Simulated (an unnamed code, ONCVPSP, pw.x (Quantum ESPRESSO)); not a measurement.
## silicon: does the ONCV potential hold in the solid?

```
Element                 : Si (Z = 14)
Generator               : ONCVPSP 4.0.1.1 (patched build)
Type                    : optimised norm-conserving Vanderbilt (ONCV)
Functional              : PBE
Relativity              : scalar-relativistic
Frozen core             : [Ne]
Valence charge          : 4
Reference configuration : 3s1 3p3
Partial waves           : 3s: rc 1.45 bohr, ncon 3, nbas 7, qcut 4.5 1/bohr, 2 projectors, debl 2.5 Ha; 3p: rc 2.20 bohr, ncon 3, nbas 7, qcut 4.4 1/bohr, 1 projector; d scattering state at 0.03 Ha: rc 2.05 bohr, ncon 4, nbas 8, qcut 4.5 1/bohr, 3 projectors, debl 0.7 Ha
Local potential         : polynomial inside 1.10 bohr (lpopt 5, dvloc0 0 Ha)
Core correction         : Teter function fitted to the true core (icmod 2), fcfact 0.65
```

Atomic tests: cutoffs needed: 7.8 Ha and 10 Ha (the cutoffs (Ha) at which the residual kinetic energy of the hardest occupied pseudo-wave falls to 1 and 0.1 mHa per electron); ghost test: no bound ghost flagged; GHOST(+) flagged for s at 109.1 eV; largest excitation error: +3.6 meV (all-electron minus pseudo) for 3s2 3p2, out of 4 test configurations.

Crystal test: diamond Si in pw.x 7.5, no spin, 8³ k-points, Fermi–Dirac smearing 0.01 Ry, cutoffs 50/200 Ry. The reference is all-electron LAPW (unnamed code) with the same functional, mesh and smearing; V0 and B0 come from Birch–Murnaghan fits to the pressures at five volumes. Errors are pseudo minus all-electron; Δ is the rms difference of the E(V) curves that follow from these fits, minima aligned, over ±6 % about the mean V0. Mesh and smearing are coarse, so the numbers serve the comparison and aren't converged zero-temperature values; the lattice is a test structure that the element need not adopt.

| V (Å³/atom) | P all-electron (GPa) | P pseudo (GPa) |
| --- | --- | --- |
| 19.440 | 5.01 | 3.96 |
| 19.951 | 2.31 | 1.37 |
| 20.463 | -0.05 | -0.91 |
| 20.975 | -2.12 | -2.90 |
| 21.486 | -3.93 | -4.64 |

All-electron: a0 = 5.469 Å (V0 = 20.45 Å³/atom), B0 = 88.5 GPa.

Pseudopotential: mean pressure error (GPa): -0.87; a0 (Å): 5.451; a0 error (%): -0.33; B0 error (%): +0.5; Δ (meV/atom): 3.9.

Question: At the middle volume, how do free energy and pressure move when the wave cutoff is lowered (ecutrho kept at four times it)?

Answer:

| cutoff (Ry) | shift of F (meV/atom) | shift of P (GPa) |
| --- | --- | --- |
| 22 | +33.5 | +0.00 |
| 30 | +9.4 | -0.01 |
| 40 | +2.9 | +0.20 |

Input at the middle volume:

```
&control
  calculation='scf', prefix='x', pseudo_dir='./', outdir='./tmp', tstress=.true., disk_io='none'
/
&system
  ibrav=0, nat=2, ntyp=1, ecutwfc=50, ecutrho=200, nbnd=11,
  occupations='smearing', smearing='fd', degauss=0.01
/
&electrons
  conv_thr=1e-09, mixing_beta=0.4, electron_maxstep=70
/
ATOMIC_SPECIES
Si 1.0 Si.UPF
CELL_PARAMETERS angstrom
  0.00000000 2.73520428 2.73520428
  2.73520428 0.00000000 2.73520428
  2.73520428 2.73520428 0.00000000
ATOMIC_POSITIONS crystal
Si 0.0000 0.0000 0.0000
Si 0.2500 0.2500 0.2500
K_POINTS automatic
8 8 8 0 0 0
```

```bash
pw.x < Si.scf.in > Si.scf.out
```

Lines of the output:

```
Message from routine setup:
     using ibrav=0 with symmetry is DISCOURAGED, use correct ibrav instead
     lattice parameter (alat)  =       7.3098  a.u.
     unit-cell volume          =     276.1823 (a.u.)^3
     number of electrons       =         8.00
     number of Kohn-Sham states=           11
     kinetic-energy cutoff     =      50.0000  Ry
     charge density cutoff     =     200.0000  Ry
     scf convergence threshold =      1.0E-09
     Exchange-correlation= PBE
     number of k points=    29  Fermi-Dirac smearing, width (Ry)=  0.0100
     iteration #  1     ecut=    50.00 Ry     beta= 0.40
     total energy              =     -20.61368855 Ry
     estimated scf accuracy    <       0.09917704 Ry
     iteration #  2     ecut=    50.00 Ry     beta= 0.40
     total energy              =     -20.60676058 Ry
     estimated scf accuracy    <       0.02792262 Ry
     iteration #  3     ecut=    50.00 Ry     beta= 0.40
     total energy              =     -20.61063633 Ry
     estimated scf accuracy    <       0.00013251 Ry
     iteration #  4     ecut=    50.00 Ry     beta= 0.40
     c_bands:  1 eigenvalues not converged
     c_bands:  3 eigenvalues not converged
     c_bands:  2 eigenvalues not converged
     c_bands:  1 eigenvalues not converged
     c_bands:  1 eigenvalues not converged
     c_bands:  1 eigenvalues not converged
     c_bands:  1 eigenvalues not converged
     c_bands:  1 eigenvalues not converged
     [... 9 repeated lines left out ...]
     total energy              =     -20.61344959 Ry
     estimated scf accuracy    <       0.00006917 Ry
     iteration #  5     ecut=    50.00 Ry     beta= 0.40
     [... 3 repeated lines left out ...]
     total energy              =     -20.61348755 Ry
     estimated scf accuracy    <       0.00001574 Ry
     iteration #  6     ecut=    50.00 Ry     beta= 0.40
     [... 2 repeated lines left out ...]
     total energy              =     -20.61347428 Ry
     estimated scf accuracy    <       0.00010204 Ry
     iteration #  7     ecut=    50.00 Ry     beta= 0.40
     total energy              =     -20.61346846 Ry
     estimated scf accuracy    <       0.00002255 Ry
     iteration #  8     ecut=    50.00 Ry     beta= 0.40
     total energy              =     -20.61346914 Ry
     estimated scf accuracy    <       0.00000180 Ry
     iteration #  9     ecut=    50.00 Ry     beta= 0.40
     total energy              =     -20.61347046 Ry
     estimated scf accuracy    <       0.00000017 Ry
     iteration # 10     ecut=    50.00 Ry     beta= 0.40
     total energy              =     -20.61347059 Ry
     estimated scf accuracy    <       0.00000054 Ry
     iteration # 11     ecut=    50.00 Ry     beta= 0.40
     total energy              =     -20.61347063 Ry
     estimated scf accuracy    <       0.00000017 Ry
     iteration # 12     ecut=    50.00 Ry     beta= 0.40
     total energy              =     -20.61347063 Ry
     estimated scf accuracy    <       0.00000001 Ry
     iteration # 13     ecut=    50.00 Ry     beta= 0.40
     the Fermi energy is     6.2671 ev
!    total energy              =     -20.61347064 Ry
     estimated scf accuracy    <          3.4E-10 Ry
     smearing contrib. (-TS)   =      -0.00025993 Ry
     The total energy is F=E-TS. E is the sum of the following terms:
     one-electron contribution =       4.81806854 Ry
     hartree contribution      =       1.11917027 Ry
     xc contribution           =      -9.87559541 Ry
     ewald contribution        =     -16.67485410 Ry
     convergence has been achieved in  13 iterations
          total   stress  (Ry/bohr**3)                   (kbar)     P=       -9.08
     Message from routine punch:
     Nothing written, as per user request (disk_io='none')
```

The run at the middle volume (29 k-points, 13 iterations) took about 15 s on one core of a shared host (Neoverse-V2, 32 threads, 247 GiB, load 12).
